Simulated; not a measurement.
An input for a plane-wave PAW code:

```yaml
crystal:
  lattice:
    - [1.6819490946, 0.9710737625, 6.3503292547]
    - [-1.6819490946, 0.9710737625, 6.3503292547]
    - [0.0, -1.942147525, 6.3503292547]
  atoms:
    - { symbol: Pt, position: [0.0, 0.0, 0.0], spin: 2.0 }
    - { symbol: Eu, position: [0.5, 0.5, 0.5], spin: 7.0 }
    - { symbol: O, position: [0.1066, 0.1066, 0.1066] }
    - { symbol: O, position: [0.8934, 0.8934, 0.8934] }
basis:
  ecutwfc: 420
  ecutrho_ratio: 4
kpoints:
  mp_grid: { grid: [10, 10, 10] }
hamiltonian:
  xc: pbesol
scf:
  occupations: { method: gaussian, width: 0.05 }
output:
  forces: true
  stress: true
  eigenvalues: true
  populations: true
magnetization:
  spin_polarized: true
relax:
  f_tol: 0.01
  max_steps: 60
  cell: { stress_tol: 0.04 }
```

The cell came from substitution into a structure type; whether the compound takes it is for experiment to say.

Q: Predict the main results.

A: Final volume 16.61 Å³/atom, energy lowered by 83.8 meV/atom, pressure 0.0 GPa, gap on the mesh zero (metallic), site spin moments Pt -0.52; Eu 6.05; O -0.21 μB (PBEsol, scalar-relativistic).

The output:

```
Eu: projections on atomic orbitals take those of the free atom [Kr 4d10] 4f7 5s2 5p6 5d0 6s2, of charge +0.00 (hamiltonian.pseudopotentials.projection_atoms); the dataset's partial waves leave at most 1.0e-3 of an orbital's norm unspanned inside its sphere
Pseudopotentials: kind: paw
Pseudopotential: Pt, paw, valence charge 18, recommended cutoff 420 eV (normal), Pt.paw
Pseudopotential: Eu, paw, valence charge 17, recommended cutoff 420 eV (normal), Eu.paw
Pseudopotential: O, paw, valence charge 6, recommended cutoff 420 eV (normal), O.paw
Crystal: 4 atoms, lattice volume = 62.232 Å³
Basis set: ecut = 420 eV, 1233 PW (Γ), FFT grids on a1−a3, a2−a3, a3, exchange–correlation on 48×48×90 points (8 copies of the dense FFT grid, shifted against one another)
Bands: 34, of which v1, the nominal top of the filled ones, is band 24 counted from 1 (23 counted from 0)
Symmetry: 12 space group operations
Space group: R-3m (ITA 166), of the structure as read, at distance tolerance 4.0e-5 Å
Magnetic group: BNS 166.97 (UNI 1327), of the structure as read, at distance tolerance 4.0e-5 Å
k-points: 116 of 1000
Initial density: superposition of atomic densities (chi_scale 0.1, normalization cell, long waves 21 % of neutral atoms (reshape's long-wave potential 1.21 eV rms, cloud 2.02 Å wide))
Starting moments: Σ|m| = 9 μB on 2 of 4 sites
Initial wavefunctions: pseudopotential atomic-orbital guess
Functional: x = pbesol(κ = 0.804, μ = 0.12346), c = pbesol(β = 0.046)
```

```
SCF iter   1: F=—  HF=-22172.564371 eV  |F-HF|=—  |Δ(HF+E_count)|=         —  Δρ=7.44e-2 (↑7.44e-2 ↓6.59e-2)  dr2=1.34e1  dr2_m=1.12e0  M=5.827 μB ∫|m|=6.475 μB  β_m=0.30  ethr=3.10e-3  ⟨swp⟩=5.8  Hψ=28649  notcnv=0
Mixer restart at iter 1: flushing history
SCF iter   2: F=—  HF=-22172.022487 eV  |F-HF|=—  |Δ(HF+E_count)|=   5.42e-1  Δρ=4.59e-2 (↑3.99e-2 ↓4.59e-2)  dr2=7.23e0  dr2_m=4.10e-1  M=5.850 μB ∫|m|=6.561 μB  β_m=0.48  ethr=3.10e-3  ⟨swp⟩=3.5  Hψ=17493  notcnv=0  defer=412
SCF iter   3: F=—  HF=-22171.308618 eV  |F-HF|=—  |Δ(HF+E_count)|=   7.14e-1  Δρ=1.78e-2 (↑1.51e-2 ↓1.78e-2)  dr2=1.81e0  dr2_m=5.01e-2  M=5.780 μB ∫|m|=6.492 μB  β_m=0.59  ethr=3.10e-3  ⟨swp⟩=3.7  Hψ=15901  notcnv=0  defer=396
SCF iter   4: F=—  HF=-22171.107533 eV  |F-HF|=—  |Δ(HF+E_count)|=   2.01e-1  Δρ=1.70e-2 (↑1.70e-2 ↓7.94e-3)  dr2=3.22e-1  dr2_m=4.62e-2  M=5.780 μB ∫|m|=6.544 μB  β_m=0.79  ethr=3.10e-3  ⟨swp⟩=2.6  Hψ=11854  notcnv=0  defer=462
SCF iter   5: F=—  HF=-22171.333635 eV  |F-HF|=—  |Δ(HF+E_count)|=   2.26e-1  Δρ=8.70e-3 (↑8.70e-3 ↓2.57e-3)  dr2=5.89e-2  dr2_m=9.51e-3  M=5.780 μB ∫|m|=6.655 μB  β_m=0.90  ethr=6.85e-4  ⟨swp⟩=2.9  Hψ=15823  notcnv=0  defer=471
SCF iter   6: F=—  HF=-22171.401651 eV  |F-HF|=—  |Δ(HF+E_count)|=         —  Δρ=2.71e-3 (↑2.71e-3 ↓1.98e-3)  dr2=1.48e-2  dr2_m=3.32e-4  M=5.780 μB ∫|m|=6.753 μB  β_m=0.90  ethr=1.25e-4  ⟨swp⟩=3.0  Hψ=16039  notcnv=0  defer=471
Mixer restart at iter 6: flushing history
SCF iter   7: F=—  HF=-22171.402932 eV  |F-HF|=—  |Δ(HF+E_count)|=   1.28e-3  Δρ=1.20e-3 (↑1.00e-3 ↓1.20e-3)  dr2=2.47e-3  dr2_m=4.41e-5  M=5.780 μB ∫|m|=6.756 μB  β_m=0.85  ethr=3.14e-5  ⟨swp⟩=2.1  Hψ=15448  notcnv=0  defer=431
SCF iter   8: F=—  HF=-22171.402850 eV  |F-HF|=—  |Δ(HF+E_count)|=   8.21e-5  Δρ=5.23e-4 (↑5.23e-4 ↓3.57e-4)  dr2=1.07e-3  dr2_m=2.09e-5  M=5.780 μB ∫|m|=6.760 μB  β_m=0.93  ethr=5.26e-6  ⟨swp⟩=2.0  Hψ=12566  notcnv=0  defer=428
...
SCF 1 converged in 15 iterations: F = -22171.402348 eV  dr2 = 5.08e-9
SCF 2 converged in 11 iterations: F = -22171.652773 eV  dr2 = 3.33e-8
SCF 3 converged in 12 iterations: F = -22171.684083 eV  dr2 = 4.22e-8
SCF 4 converged in 12 iterations: F = -22171.692819 eV  dr2 = 3.97e-8
SCF 5 converged in 11 iterations: F = -22171.694118 eV  dr2 = 1.38e-9
SCF 6 converged in 9 iterations: F = -22171.694166 eV  dr2 = 6.59e-8
SCF 7 converged in 26 iterations: F = -22171.730861 eV  dr2 = 1.25e-12
SCF 8 converged in 10 iterations: F = -22171.734857 eV  dr2 = 3.08e-7
...
SCF iter  18: F=—  HF=-22171.737388 eV  |F-HF|=—  |Δ(HF+E_count)|=  7.28e-12  Δρ=3.58e-8 (↑3.58e-8 ↓1.43e-8)  dr2=1.17e-12  dr2_m=1.70e-13  M=5.011 μB ∫|m|=7.573 μB  β_m=0.98  ethr=1.00e-12  ⟨swp⟩=1.0  Hψ=7888  notcnv=0
SCF iter  19: F=—  HF=-22171.737388 eV  |F-HF|=—  |Δ(HF+E_count)|=  3.64e-12  Δρ=2.34e-8 (↑2.34e-8 ↓9.04e-9)  dr2=6.06e-13  dr2_m=6.23e-14  M=5.011 μB ∫|m|=7.573 μB  β_m=0.99  ethr=1.00e-12  ⟨swp⟩=1.0  Hψ=7888  notcnv=0
SCF iter  20: F=-22171.737388 eV  HF=-22171.737388 eV  |F-HF|=1.82e-11  |Δ(HF+E_count)|=  3.64e-12  Δρ=1.05e-7 (↑1.05e-7 ↓9.37e-9)  dr2=1.12e-11  dr2_m=1.58e-12  M=5.011 μB ∫|m|=7.573 μB  ethr=1.00e-12  ⟨swp⟩=5.3  Hψ=34026  notcnv=0
SCF 12 converged in 20 iterations: F = -22171.737388 eV  dr2 = 1.12e-11
```

```
SCF converged after 20 iterations
Magnetization: 5.0107 μB (26.0054 up, 20.9946 down)
Absolute magnetization: 7.5726 μB (∫|ρ↑−ρ↓|, with the PAW one-centre terms)
Per-site moments (μB) at R_I (Å): [(-0.51800, 0.79294), (6.05103, 0.95443), (-0.21261, 0.79294), (-0.21261, 0.79294)]
Free energy (F): -22171.737388 eV
E sigma→0 (E₀):  -22171.735715 eV
Entropy (-TS):   -0.003347 eV (-0.837 meV/atom)
Fermi energy:    11.514966 eV
--- Per-component energies (eV) ---
  E_band       = -300.182835
  E_kinetic    = 1352.452407
  E_local      = -4753.801532  (includes V_loc(G=0)·N_el)
  E_nonlocal   = 747.785811
  E_hartree    = 1808.848228
  E_xc         = -587.236855
  E_vxc        = -698.323120  (∫ρ·V_xc dr)
  E_paw        = -15893.445528  (= ΣΔE_a)
  E_vpaw       = -565.997798  (= ΣTr[D̂ρ^β])
  E_aug_tail   = 0.005007  (compensation charges beyond the density's cutoff)
  E_ewald      = -4847.285967
  E_core_change = 0.944388  (= ΣΔE_core)
  E_smearing   = -0.003347  (= −TS)
--- Forces (eV/Å), atoms counted from 1 ---
  atom   1  Pt     0.00000000     0.00000000     0.00000000
  atom   2  Eu     0.00000000     0.00000000     0.00000000
  atom   3  O      0.00000000     0.00000000     0.00169039
  atom   4  O      0.00000000     0.00000000    -0.00169039
--- Stress (GPa, compression-positive) ---
        0.008892       0.000000       0.000000
        0.000000       0.008892       0.000000
        0.000000       0.000000       0.014672
  P = ⅓ Tr σ = 0.0108 GPa (0.108 kbar)
--- Band table (eV; the first three rows and the last of 232) ---
  k-point 0 ↑: bands = ["-86.0221", "-40.7328", "-39.8924", "-39.8924", "-29.2764", "-8.8428", "-7.6771", "-7.6771", "-7.3276", "-5.1069", "4.3011", "6.0946", "6.0946", "7.7385", "7.8488", "8.5245", "8.5245", "10.0238", "10.0238", "10.8320", "10.8320", "10.9435", "10.9561", "10.9561", "10.9607", "11.4605", "11.5030", "11.5030", "15.3387", "16.4661", "16.4661", "17.3083", "17.6784", "20.7016"]
  k-point 1 ↑: bands = ["-86.0221", "-40.7327", "-39.8934", "-39.8927", "-29.2696", "-8.7949", "-8.2437", "-7.6986", "-6.7553", "-5.2140", "4.3863", "6.1379", "6.1744", "7.7535", "7.8685", "8.4655", "8.5511", "9.9875", "10.1015", "10.7650", "10.7772", "10.9546", "10.9603", "10.9742", "11.0242", "11.4365", "11.4907", "11.5145", "15.4809", "16.1933", "16.6075", "17.4662", "17.8404", "20.7654"]
  k-point 2 ↑: bands = ["-86.0221", "-40.7324", "-39.8961", "-39.8934", "-29.2516", "-8.9420", "-8.5794", "-7.7541", "-6.1537", "-5.4683", "4.6226", "6.2600", "6.3924", "7.5350", "7.9554", "8.3001", "8.8196", "9.9449", "10.3078", "10.6655", "10.7153", "10.9690", "10.9693", "10.9953", "11.0636", "11.2923", "11.5387", "11.6625", "15.6783", "15.9765", "16.9610", "17.1970", "18.3691", "20.9181"]
  k-point 115 ↓: bands = ["-86.4118", "-41.3279", "-40.3060", "-40.3060", "-26.5492", "-8.3536", "-7.0843", "-5.6645", "-5.6645", "-4.4963", "5.2151", "6.3850", "6.4646", "6.4646", "7.0994", "7.0994", "7.8169", "9.6246", "9.6246", "11.2109", "11.2109", "14.9964", "15.1305", "15.4512", "15.5333", "15.5333", "15.5506", "15.7545", "15.7545", "17.0289", "17.0289", "17.0934", "18.8098", "21.2192"]
--- Relaxed structure (9 steps of the walk, 9 accepted, 3 SCFs on fresh bases) ---
  F+E_penalty+E_count = -22171.73738812 eV   max|allowed force component| = 1.690e-3 eV/Å   (the final SCF, on the basis selected at the relaxed cell)
  cell:  # Å, volume = 66.4202 Å³
    - [1.82631, 1.05442, 5.74860]
    - [-1.82631, 1.05442, 5.74860]
    - [0.00000, -2.10884, 5.74860]
  atoms:
    - { symbol: Pt, position: [0.00000, 0.00000, 0.00000] }
    - { symbol: Eu, position: [0.50000, 0.50000, 0.50000] }
    - { symbol: O, position: [0.11146, 0.11146, 0.11146] }
    - { symbol: O, position: [0.88854, 0.88854, 0.88854] }
--- Löwdin populations: 4 sites ---
  site symbol       q [e]    m [muB]
     0     Pt     17.4384    -0.8165
     1     Eu     16.4939     6.3101
     2      O      6.4717    -0.2522
     3      O      6.4717    -0.2522
```

Absolute energies hang on the potentials; compare differences alone.

Semilocal functionals without a Hubbard U often give a metal, as here, for f-electron compounds that are insulators. Scalar-relativistic only: spin–orbit splittings of the heavy atoms' levels are missing. Site moments are of spin, integrated over atomic spheres. No antiparallel order was tried.

Time and hardware: of two timed runs behind this (inputs of 4 atoms), the shorter needed 53 s of wall time and the longer 4.6 min, on 4 threads (processor not recorded). For example: PBEsol cell relaxation, 4.6 min. The program was a development build.
